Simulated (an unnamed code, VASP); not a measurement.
# Ga27N28 (start site: N_i (4-fold void)): VASP beside the unnamed code, part 2 of 2

Wanted: the spread between two codes on one cell, functional and k mesh. The structure shown is the start of the unnamed-code relaxation below; VASP solves that cell, so the two are compared at the walk's first step.

VASP 6.6.1 and the unnamed code.

So far: Starting point; the unnamed code: relaxation, r2SCAN.

## Step 3: VASP: single point, r2SCAN, start cell

Level of this step: r2SCAN, spin-polarised from a ferromagnetic start; plane waves and PAW (Ga_d, N) (VASP).

The same cell, functional and mesh now go to VASP, with its own data sets.

Lines of VASP's logs that name or quote its potential files are left out.

The input, INCAR:

```
SYSTEM = Ga27N28
PREC = Accurate
ENCUT = 580
EDIFF = 1E-06
NELM = 200
ISMEAR = 0
SIGMA = 0.01
LREAL = Auto
ALGO = Normal
METAGGA = R2SCAN
LASPH = .TRUE.
NELECT = 490
NBANDS = 288
ISPIN = 2
MAGMOM = 0.01 -0 -0 0 -0 0 0.01 0.01 -0 -0 -0 -0 -0 -0 -0 0.01 -0 -0 -0 -0 -0 -0 -0 -0 0 -0 0 0.03 0 0.03 0.03 0.03 0 0.38 -0 -0 0 0 -0 -0 -0 -0 0.03 0 0.03 -0 -0 -0 0 -0 0 0.03 0.03 0 0.38
LORBIT = 11
LWAVE = .FALSE.
LCHARG = .FALSE.
ISIF = 2
ISYM = 0
NUPDOWN = 2
GGA_COMPAT = .FALSE.
LMIXTAU = .TRUE.
KPAR = 4
```

The input, POSCAR:

```
Ga27N28
1.0
    0.0000000000      6.7472908487      6.7472908487
    6.7472908487      0.0000000000      6.7472908487
    6.7472908487      6.7472908487      0.0000000000
Ga N
27 28
Direct
    0.0033346717      0.9982956122      0.9947386291
    0.0002223114      0.9939975909      0.3370982593
    0.9982956122      0.9975545741      0.6730849613
    0.0025195297      0.3358384944      0.0013338687
    0.9978509893      0.3385803356      0.3347269372
    0.0037792946      0.3366536364      0.6616729737
    0.9948868367      0.6671566560      0.0052613709
    0.9995553771      0.6716769888      0.3340600028
    0.9985920275      0.6665638255      0.6724921308
    0.3353938715      0.9936270718      0.0020749068
    0.3386544394      0.9952573558      0.3346528334
    0.3384321280      0.0005187267      0.6664156179
    0.3394695814      0.3330966532      0.9968135359
    0.3350233524      0.3368018440      0.3344305219
    0.3291691510      0.3389508547      0.6644148149
    0.3340600028      0.6721216117      0.9954055634
    0.3385803356      0.6680459018      0.3311699540
    0.3396918928      0.6645630225      0.6653040606
    0.6695279782      0.0030382565      0.0002223114
    0.6667861370      0.9971840550      0.3300583968
    0.6604873126      0.0012597649      0.6704172240
    0.6602650012      0.3353938715      0.0020749068
    0.6609319355      0.3350233524      0.3330966532
    0.6726403384      0.3320591998      0.6625622194
    0.6625622194      0.6678976942      0.9974063664
    0.6704913278      0.6608578317      0.3327261341
    0.6643407110      0.6641925034      0.6730849613
    0.0889986831      0.0789205641      0.0817365091
    0.0810695748      0.0801803290      0.4229845821
    0.0801062252      0.0795133946      0.7517832140
    0.0844783503      0.4215025058      0.0779572145
    0.0852934923      0.4172785883      0.4202427409
    0.0829962740      0.4149813700      0.7560071315
    0.0778090069      0.7490413728      0.0853675961
    0.0812918862      0.7513385911      0.4120913211
    0.0804767442      0.7459290125      0.7517091102
    0.4189829760      0.0807731595      0.0788464603
    0.4149813700      0.0853675961      0.4213542982
    0.4163893425      0.0857381152      0.7440764171
    0.4119431135      0.4208355714      0.0808472633
    0.4140921242      0.4220953363      0.4124618402
    0.4114984906      0.4215766096      0.7485226461
    0.4138698127      0.7454102858      0.0870719839
    0.4169080692      0.7493377881      0.4220953363
    0.4106833486      0.7527465636      0.7533393941
    0.7468923621      0.0892950984      0.0802544328
    0.7497083071      0.0863309457      0.4107574525
    0.7482262308      0.0798098099      0.7491154766
    0.7515609025      0.4213542982      0.0778090069
    0.7537840170      0.4111279715      0.4155742005
    0.7537099132      0.4117949059      0.7534134979
    0.7535617056      0.7439282095      0.0855899076
    0.7534876018      0.7537840170      0.4118690097
    0.7451879744      0.7545250552      0.7524501483
    0.1657702365      0.8334456193      0.8389293017
```

The input, KPOINTS:

```
Points of the shifted mesh
8
Reciprocal
 0.2500000000  0.2500000000  0.2500000000 1
 0.2500000000  0.2500000000  0.7500000000 1
 0.2500000000  0.7500000000  0.2500000000 1
 0.2500000000  0.7500000000  0.7500000000 1
 0.7500000000  0.2500000000  0.2500000000 1
 0.7500000000  0.2500000000  0.7500000000 1
 0.7500000000  0.7500000000  0.2500000000 1
 0.7500000000  0.7500000000  0.7500000000 1
```

The projector-augmented-wave data sets are Ga_d and N (PBE family, release 64).

Started as:

```bash
$ mpirun -np 8 vasp_std
```

Numbers of over 12 decimals in the logs are rounded to 6 here.

What it wrote:

```text
[banner, memory and clock lines left out]
running    8 mpi-ranks, on    1 nodes
[...]
|                                                                             |
|           W    W    AA    RRRRR   N    N  II  N    N   GGGG   !!!           |
|           W    W   A  A   R    R  NN   N  II  NN   N  G    G  !!!           |
|           W    W  A    A  R    R  N N  N  II  N N  N  G       !!!           |
|           W WW W  AAAAAA  RRRRR   N  N N  II  N  N N  G  GGG   !            |
|           WW  WW  A    A  R   R   N   NN  II  N   NN  G    G                |
|           W    W  A    A  R    R  N    N  II  N    N   GGGG   !!!           |
|                                                                             |
|     For optimal performance we recommend to set                             |
|       NCORE = 2 up to number-of-cores-per-socket                            |
|     NCORE specifies how many cores store one orbital (NPAR=cpu/NCORE).      |
|     This setting can greatly improve the performance of VASP for DFT.       |
[...]
DAV:   5    -0.726909416152E+03   -0.46809E+02   -0.46227E+02 15440   0.484E+01BRMIX: very serious problems
 the old and the new charge density differ
 old charge density:   491.00000 new  490.00000
BRMIX: very serious problems
 the old and the new charge density differ
 old charge density:   491.00000 new  490.00000
BRMIX: very serious problems
 the old and the new charge density differ
 old charge density:   491.00000 new  490.00000
BRMIX: very serious problems
 the old and the new charge density differ
 old charge density:   491.00000 new  490.00000
    0.373E+01
DAV:   6    -0.629043342670E+03    0.97866E+02   -0.16563E+02 14336   0.591E+01    0.122E+01
DAV:   7    -0.591447129230E+03    0.37596E+02   -0.35050E+01 10600   0.178E+01    0.852E+00
DAV:   8    -0.612053987411E+03   -0.20607E+02   -0.13165E+01 10536   0.296E+01    0.479E+00
DAV:   9    -0.591073433453E+03    0.20981E+02   -0.38373E+00 10144   0.132E+01    0.148E+00
[...]
DAV:  20    -0.595022116794E+03    0.31378E-05   -0.11479E-05 11016   0.156E-02    0.243E-03
DAV:  21    -0.595022114595E+03    0.21989E-05   -0.46505E-06  8240   0.113E-02    0.166E-03
DAV:  22    -0.595022114752E+03   -0.15704E-06   -0.83261E-07  5760   0.110E-02
   1 F= -.59502211E+03 E0= -.59502211E+03  d E =-.153066E-36  mag=     2.0000
```

From OUTCAR (step 3):

```text
  FREE ENERGIE OF THE ION-ELECTRON SYSTEM (eV)
  ---------------------------------------------------
  free  energy   TOTEN  =      -595.0221147521 eV

  energy  without entropy=     -595.0221147521  energy(sigma->0) =     -595.02211475

 magnetization (x)
# of ion       s       p       d       tot
------------------------------------------
    1       -0.004  -0.011   0.014  -0.002
    2       -0.000   0.000  -0.000  -0.000
    3       -0.003  -0.010   0.008  -0.005
    4       -0.000   0.000   0.000  -0.000
    5       -0.000  -0.000  -0.000  -0.001
    6        0.010   0.020   0.003   0.034
    7       -0.003  -0.008   0.005  -0.005
    8        0.007   0.009   0.002   0.018
    9        0.016   0.034   0.006   0.056
   10       -0.000   0.000   0.000   0.000
   11       -0.000   0.000   0.000   0.000
   12       -0.002  -0.008   0.004  -0.006
   13        0.000   0.000   0.000   0.000
[...]
--------------------------------------------------
tot          0.152   1.402   0.063   1.617

[... 1 further part left out ...]
```

The run ends at a pressure of 2.64 GPa, with forces up to 4.2 eV/Å.

## Step 4: Comparison

Known differences besides the potentials themselves: VASP starts from the moments at which the unnamed code ended; VASP keeps PBE cores, the unnamed code makes them for the functional; fixed occupations in the unnamed code, narrow Gaussian smearing in VASP; the cutoff is 500 eV in the unnamed code and 580 eV in VASP (PREC = Accurate, projectors in real space). Total energies have different zeros and are not compared.

Forces on 7 of the 55 atoms, those with the largest forces and the largest differences (eV/Å; atoms numbered as in POSCAR):

```csv
atom,"unnamed code x, y, z","VASP x, y, z"
Ga1,"3.029, 0.241, -0.074","3.083, 0.259, -0.088"
Ga3,"-1.048, -2.316, -0.500","-1.073, -2.365, -0.522"
Ga7,"-1.170, -0.348, -1.192","-1.188, -0.377, -1.219"
Ga16,"0.167, 1.975, -1.175","0.168, 2.012, -1.189"
N30,"0.691, -0.938, 2.359","0.705, -0.951, 2.422"
N45,"-2.677, 1.843, 2.564","-2.694, 1.844, 2.601"
N55,"2.871, 0.126, -1.021","2.865, 0.132, -1.059"
```

The forces differ by 16 meV/Å r.m.s., which is 1.9 % of the r.m.s. force of 0.838 eV/Å (both taken over all components). Moments aren't recorded for both runs of this pair, so they may hold unlike magnetic states. The cell carries a charge of +1 e against a uniform background, so its pressure also hangs on how the neutralising background is counted, and in a defect's cell a gap may be the spacing between its levels.

## Step 5: Summary of results

```yaml
r_m_s_force_difference_single_point_r2scan_start_cell: 1.9 % of the r.m.s. force
```

The r.m.s. force difference is 1.9 % of the r.m.s. force (single point, r2SCAN, start cell), within the 3 % picked in this series as the mark of a large difference. Such differences can come from data sets, numerical settings and the points named under the comparisons, not from the functional's error against experiment.

[Lines on the potential files, build, host, timing and source positions are cut from VASP's logs without a mark.]

[Logs are printed without paths, hosts, clocks, repeated set-up lines and the standing remarks that a program may print on its own settings, such as how far it seeks lower states.]

[Hosts, paths, dates, database ids (printed as entryN), source tags and the programs' standing remarks are cut or masked in the printed files.]

[VASP runs that did not converge can be left out without a line of their own.]
